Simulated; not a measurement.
# KYbS2 (NaFeO2 type): equation of state

The task here is to estimate one member of a computed series from the others.

Program: an electronic-structure code. Level of theory: DFT PBE+U (U_eff = 6 eV on Yb 4f), scalar-relativistic, plane waves, PAW. These are calculated values, not measurements.

3 further runs of the same task are left out: 3 that didn't finish.

## The starting structure

Symmetry: R-3m, No. 166, trigonal system. The conventional cell has a = 4.021 Å, b = 4.021 Å, c = 21.865 Å, α = 90.00°, β = 90.00°, γ = 120.00°. Around K (site symmetry -3m) lie 6 S at 3.20 Å. Yb (site symmetry -3m) is surrounded by 6 S at 2.73 Å. S (site symmetry 3m) is surrounded by 3 Yb at 2.73 Å and 3 K at 3.20 Å.

Structure file:

```cif
data_structure
_symmetry_space_group_name_H-M 'R-3m:H'
_symmetry_Int_Tables_number 166
_cell_length_a 4.0215
_cell_length_b 4.0215
_cell_length_c 21.8649
_cell_angle_alpha 90.000
_cell_angle_beta 90.000
_cell_angle_gamma 120.000
_cell_volume 306.23
loop_
_atom_site_label
_atom_site_type_symbol
_atom_site_symmetry_multiplicity
_atom_site_Wyckoff_symbol
_atom_site_fract_x
_atom_site_fract_y
_atom_site_fract_z
_atom_site_occupancy
K1 K 3 b 0.66667 0.33333 0.83333 1
Yb1 Yb 3 a 0.00000 0.00000 0.00000 1
S1 S 6 c 0.33333 0.66667 0.93414 1
```

This cell comes from an earlier session at PBE+U (U_eff = 6 eV on Yb 4f): 25.520 Å³/atom at 0.00 GPa, on a 8×8×8 mesh.

Volume factors to run: 0.980, 1.020, 0.960, 1.040, 1.070, 1.100, 0.945.

Set-up of the first run:

The input, input.yaml:

```yaml
crystal:
  lattice:
    - [1.9972538944, 1.1531150736, 7.2393913373]
    - [-1.9972538944, 1.1531150736, 7.2393913373]
    - [0.0, -2.3062301471, 7.2393913373]
  atoms:
    - { symbol: K, position: [0.5, 0.5, 0.5] }
    - { symbol: Yb, position: [0.0, 0.0, 0.0], spin: 0.96 }
    - { symbol: S, position: [0.2674698153, 0.2674698153, 0.2674698153] }
    - { symbol: S, position: [0.7325301847, 0.7325301847, 0.7325301847] }
basis:
  ecutwfc: 420
  ecutrho_ratio: 4
kpoints:
  mp_grid: { grid: [8, 8, 8] }
hamiltonian:
  xc: pbe
  hubbard:
    sites:
      - { species: Yb, l: f, u_eff: 6.0, starting_ns: start.occupation_matrices }
    ns_hold: { iters: 6 }
scf:
  occupations: { method: gaussian, width: 0.05 }
  lower_state_search: "off"
output:
  forces: true
  stress: true
  eigenvalues: true
  populations: true
magnetization:
  spin_polarized: true
relax:
  f_tol: 0.01
  max_steps: 40
  cell: { stress_tol: 0.1, fix: [volume] }
```

The open shells start from the occupation matrices of the run at the neighbouring geometry (file start.occupation_matrices).

Launch:

```bash
dft run input.yaml --threads 2 --pin off --max-ram 2662MiB --backend cpu --events-out ev --progress --plain --runs-dir out
```

Steps of the session up to this table: At 0.980 of the relaxed volume; Scaling the volume by 1.020; At 0.960 of the relaxed volume; Scaling the volume by 1.040; At 1.070 of the relaxed volume; Volume × 1.100; At 0.945 of the relaxed volume.

One table of the session follows, with a row left open; its other results are not shown here.

It belongs to the step «The fit». 

| volume (Å³/atom) | energy (meV/atom) | pressure (GPa) | gap (eV) | moment of atom 2 (μB) |
| --- | --- | --- | --- | --- |
| 24.116 | 11.02 | 2.67 | 0.19 | 0.90 |
| 24.499 | 5.64 | 1.86 | 0.17 | 0.90 |
| 25.009 | 1.34 | 0.87 | 0.14 | 0.89 |
| 25.520 | 0.00 | 0.00 | 0.12 | 0.88 |
| 26.030 | ? | ? | ? | ? |
| 26.540 | 4.93 | -1.47 | 0.07 | 0.85 |
| 27.306 | 14.19 | -2.36 | 0.04 | 0.83 |
| 28.072 | 27.30 | -3.09 | 0.01 | 0.80 |

Q: Estimate the row for volume (Å³/atom) = 26.030 from the others.

Worked estimate for «energy (meV/atom)». A straight line through the neighbours (25.520, 0.00) and (26.540, 4.93) gives 0.00 + (4.93 − 0.00) × (26.030 − 25.520) / (26.540 − 25.520) = 2.47; a parabola fitted to 4 rows on both sides gives 1.35.

**Answer.** energy (meV/atom): 1.30; pressure (GPa): -0.79; gap (eV): 0.09; moment of atom 2 (μB): 0.86. In «energy (meV/atom)» the line misses by +1.17 and the parabola by +0.05.

Limits of these values: Warnings in the runs' records: filled band counts differ across k points, stability check not made.

Time and hardware: 8 of the runs behind this (inputs of 4 atoms) took 42 to 69 s of wall time each (median 52 s), on 2 threads of Intel Xeon Platinum 8488C (Sapphire Rapids). The hosts were shared, and the program was a development build.
